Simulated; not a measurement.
LaS: the change of dispersion energy and pressure with volume per atom

Plane-wave density functional theory, PAW datasets, Gaussian smearing 0.05 eV: one cell with all forces under 0.002 eV/angstrom; stress (xx yy zz yz xz xy) and pressure positive in compression; spin moments; energy counted from the lowest of this functional's runs near zero pressure. The results are calculated, by an electronic-structure code.

Cell of the first row (space group Fm-3m, No. 225):
```
LaS
1.0
      0.0000     2.8939     2.8939
      2.8939     0.0000     2.8939
      2.8939     2.8939     0.0000
La S
1 1
Direct
  0.50000 0.50000 0.50000
  0.00000 0.00000 0.00000
```

Settings of every row: functional r2SCAN; exact exchange fraction 0; fraction rule fixed; exchange screening 0 Å⁻¹; dispersion D3(BJ)-ATM; spin treatment none; moment partition spheres; spin axis none; wave cutoff 500 eV; k mesh 8x8x8; SCF start atoms; lower state search light; symmetry use detected.

Atom first moment, atom hubbard u: 0 on all atoms.

Limits: no spin-orbit coupling, which matters for these elements.

| row | volume per atom (Å³) | dispersion energy (meV per atom) | pressure (GPa) | energy above zero pressure cell (meV per atom) |
| --- | --- | --- | --- | --- |
| 1 | 24.234 | -178.6 | 3.88 | 11.77 |
| 2 | 24.739 | -175.3 | 1.84 | 2.83 |
| 3 | 24.923 | -174.2 | 1.14 | 1.13 |
| 4 | 25.113 | -173 | 0.46 | 0.19 |
| 5 | 25.244 | -172.2 | 0 | 0 |
| 6 | 25.749 | ? | ? | ? |
| 7 | 26.254 | -166.1 | -3.12 | 10.22 |

Question: what dispersion energy and pressure should row 6 give?

Worked fit of dispersion energy. Take u = (V_r/V)^(2/3) − 1 with V_r = 25.018 Å³ an atom, which is twice the finite (Eulerian) strain; such expansions in the strain, on which the Birch-Murnaghan equation of state is built, carry the rest volume and the bulk modulus. The shown rows have u = 0.02145, 0.0075, 0.00254, -0.00252, -0.00598, -0.03164. Least squares give dispersion energy = −173.59 − 234.5 × u + 66 × u² meV per atom. All shown rows lie on it to the printed digit. The withheld row has u = -0.01902, so the fit gives −173.59 − 234.5 × (-0.01902) + 66 × (-0.01902)² = -169.1 meV per atom.

The calculation gave -169.1 meV per atom. The fit meets it to the printed digit.

Worked fit of pressure. Take u = (V_r/V)^(2/3) − 1 with V_r = 25.018 Å³ an atom, which is twice the finite (Eulerian) strain; such expansions in the strain, on which the Birch-Murnaghan equation of state is built, carry the rest volume and the bulk modulus. The shown rows have u = 0.02145, 0.0075, 0.00254, -0.00252, -0.00598, -0.03164. Least squares give pressure = 0.798 + 135.68 × u + 374.5 × u² GPa; a straight line predicts inner rows, each left out in turn, worse (root mean square 0.1 against 0.0042 GPa). The rows lie off it by 0.00, 0.00, -0.01, 0.00, 0.00, 0.00. The pressure vanishes at u = -0.0060, or V = 25.24 Å³ an atom, and there the bulk modulus at fixed shape and fractions is B = −V dP/dV = (2/3)(1 + u) dP/du = 86.9 GPa. The withheld row has u = -0.01902, so the fit gives 0.798 + 135.68 × (-0.01902) + 374.5 × (-0.01902)² = -1.65 GPa.

The calculation gave -1.65 GPa. The fit meets it to the printed digit.

The other values of row 6: energy above zero pressure cell 2.65 meV per atom.

Run times: 7 timed runs behind this (inputs of 2 atoms) needed 1 to 1.1 s of wall time each (median 1 s), on 4 threads of Arm Neoverse V2. Launch command: `dft run input.yaml --threads 4 --pin off --max-ram 6144MiB --backend cpu --events-out ev --progress --plain --runs-dir out`. The hosts were shared with other jobs. The program was a development build.
